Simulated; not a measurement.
# Molecular dynamics of BN

The input (input.yaml):

```yaml
accuracy: low
crystal:
  lattice:
    - [7.53, 0.0, 0.0]
    - [-3.765, 6.521171, 0.0]
    - [0.0, 0.0, 11.0]
  atoms:
    - { symbol: B, position: [0.0, 0.0, 0.0909091] }
    - { symbol: "N", position: [0.22222222, 0.11111111, 0.0909091] }
    - { symbol: B, position: [1.0e-08, 0.33333334, 0.0909091] }
    - { symbol: "N", position: [0.22222223, 0.44444445, 0.0909091] }
    - { symbol: B, position: [1.0e-08, 0.66666668, 0.0909091] }
    - { symbol: "N", position: [0.22222223, 0.7777778, 0.0909091] }
    - { symbol: B, position: [0.33333333, 0.0, 0.0909091] }
    - { symbol: "N", position: [0.55555555, 0.11111111, 0.0909091] }
    - { symbol: B, position: [0.33333333, 0.33333334, 0.0909091] }
    - { symbol: "N", position: [0.55555555, 0.44444445, 0.0909091] }
    - { symbol: B, position: [0.33333334, 0.66666668, 0.0909091] }
    - { symbol: "N", position: [0.55555556, 0.7777778, 0.0909091] }
    - { symbol: B, position: [0.66666665, 0.0, 0.0909091] }
    - { symbol: "N", position: [0.88888887, 0.11111111, 0.0909091] }
    - { symbol: B, position: [0.66666666, 0.33333334, 0.0909091] }
    - { symbol: "N", position: [0.88888888, 0.44444445, 0.0909091] }
    - { symbol: B, position: [0.66666667, 0.66666668, 0.0909091] }
    - { symbol: "N", position: [0.88888889, 0.7777778, 0.0909091] }
basis:
  ecutwfc: 420.0
kpoints:
  mp_grid: { grid: [2, 2, 1] }
hamiltonian:
  xc: pbe
  dispersion: d3bj
scf:
  occupations: { method: fermi_dirac, width: 0.02 }
  lower_state_search: "off"
md:
  timestep: 1
  n_steps: 210
  ensemble: nvt_langevin
  temperature: 900.0
  initial_velocities: maxwell_boltzmann
  seed: 450658
  friction: 0.02
```

Run as:

```bash
$ dft run input.yaml --threads 1 --pin off --max-ram 3072MiB --backend cpu --events-out ev --progress --plain --runs-dir out
```

It starts from a relaxed structure.

Output, in part (step lines):

```
md step     0: t =     0.00 fs  T =   850.0 K  F+E_penalty+E_count = -4883.24113521 eV  E_kin = 1.977678 eV  (7 SCF iters)
md step     1: t =     1.00 fs  T =   801.5 K  F+E_penalty+E_count = -4883.18544195 eV  E_kin = 1.864856 eV  (8 SCF iters)
md step     2: t =     2.00 fs  T =   718.1 K  F+E_penalty+E_count = -4883.02790997 eV  E_kin = 1.670760 eV  (8 SCF iters)
md step     3: t =     3.00 fs  T =   586.2 K  F+E_penalty+E_count = -4882.81259636 eV  E_kin = 1.363951 eV  (7 SCF iters)
md step     4: t =     4.00 fs  T =   528.6 K  F+E_penalty+E_count = -4882.58726757 eV  E_kin = 1.229866 eV  (7 SCF iters)
md step     5: t =     5.00 fs  T =   417.9 K  F+E_penalty+E_count = -4882.39256242 eV  E_kin = 0.972361 eV  (6 SCF iters)
md step     6: t =     6.00 fs  T =   347.0 K  F+E_penalty+E_count = -4882.26839054 eV  E_kin = 0.807371 eV  (6 SCF iters)
md step     7: t =     7.00 fs  T =   298.7 K  F+E_penalty+E_count = -4882.21285602 eV  E_kin = 0.694911 eV  (5 SCF iters)
[... lines left out ...]
md step   210: t =   210.00 fs  T =  1082.7 K  F+E_penalty+E_count = -4880.98137746 eV  E_kin = 2.519146 eV  (8 SCF iters)
```

The steps, from the saved trajectory:

```
time (fs)  T (K)  potential energy less start (eV)
      0.0    850                             0.000
      7.0    299                             1.028
     14.0    335                             1.150
     21.0    486                             0.803
     28.0    461                             0.961
     35.0    525                             0.854
     42.0    495                             0.947
     49.0    498                             1.205
     56.0    671                             1.216
     63.0    607                             1.664
     70.0    742                             1.147
     77.0    765                             1.581
     84.0    689                             1.401
     91.0    553                             1.809
     98.0    640                             1.409
    105.0    626                             1.823
    112.0    867                             1.282
    119.0    598                             2.049
    126.0    823                             1.671
    133.0    742                             1.586
    140.0    744                             1.435
    147.0    582                             1.756
    154.0    789                             1.468
    161.0    578                             1.711
    168.0    818                             1.389
    175.0    711                             2.192
    182.0    837                             2.135
    189.0   1025                             2.062
    196.0    911                             2.135
    203.0   1262                             1.897
    210.0   1083                             2.260
```

The run went to its last step. The mean temperature of the second half is 11 % below the set value. A run of 0.21 ps of so small a system gives no equilibrium averages. Limits of this set-up: slab without dipole correction, low accuracy level.

Mean squared displacements from the first frame to the last, about the centre of mass: B 0.02 Å², N 0.01 Å².

Last frame:

```xyz
18
Lattice="7.5300 0.0000 0.0000 -3.7650 6.5212 0.0000 0.0000 0.0000 11.0000" Properties=species:S:1:pos:R:3
B -0.291 0.024 0.658
N 0.985 0.807 0.734
B -1.415 2.308 0.803
N -0.157 2.991 0.806
B -2.830 4.358 0.512
N -1.567 5.130 0.731
B 2.215 0.132 0.807
N 3.574 0.822 0.676
B 1.161 2.183 0.767
N 2.362 2.889 0.742
B -0.222 4.394 0.752
N 1.041 5.139 0.707
B 4.687 0.041 0.827
N 6.027 0.772 0.777
B 3.600 2.169 0.776
N 4.885 2.921 0.732
B 2.215 4.395 0.575
N 3.488 5.086 0.506
```

Run time: 12 min on 1 thread of Intel(R) Xeon(R) Platinum 8488C (Sapphire Rapids), with other jobs on the host, peak memory 0.76 GiB.
